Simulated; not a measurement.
How far is this HfB2 from the hull?

Theory: DFT PBE, scalar-relativistic, plane waves, PAW. All cells share a 420 eV cutoff and Γ-centred k meshes spaced at most about 0.3 Å⁻¹ (about 0.25 or finer for metals, 2π included). No spin polarisation.

The zero of energy is the elements' standard structures at the same level; no fitted shifts are applied.

These are static total energies at zero pressure. Spin–orbit coupling, which can matter for Hf, is left out.

The competitors are the elements and 4 reference phases of this chemical system (from databases or known types: HfB, HfB12, HfB2, HfB3), relaxed at the same level; other known phases may be missing.

The candidate was reached from: random cell.

```cif
data_structure
_symmetry_space_group_name_H-M 'P6/mmm'
_symmetry_Int_Tables_number 191
_cell_length_a 4.5917
_cell_length_b 4.5917
_cell_length_c 4.1793
_cell_angle_alpha 90.000
_cell_angle_beta 90.000
_cell_angle_gamma 120.000
_cell_volume 76.31
loop_
_atom_site_label
_atom_site_type_symbol
_atom_site_symmetry_multiplicity
_atom_site_Wyckoff_symbol
_atom_site_fract_x
_atom_site_fract_y
_atom_site_fract_z
_atom_site_occupancy
Hf1 Hf 2 c 0.33333 0.66667 0.00000 1
B1 B 3 g 0.50000 0.00000 0.50000 1
B2 B 1 a 0.00000 0.00000 0.00000 1
```

**Question.** Is it stable, and against what?

**Answer.** Not the lowest form: another structure of the same formula lies lower. Its formation energy is 0.817 eV/atom. The lowest competing phase at this composition is this:

```csv
phase,space group,source,share of atoms,ΔE_f (eV/atom)
HfB2,P6/mmm (No. 191),COD,1.0000,-1.008
```

The candidate lies 1.82 eV/atom above this phase (1.83 eV/atom from unrounded values). The candidate matches no cell in the subsets of the Crystallography Open Database and the Materials Project at hand. The margin is far too high for a likely synthesis.
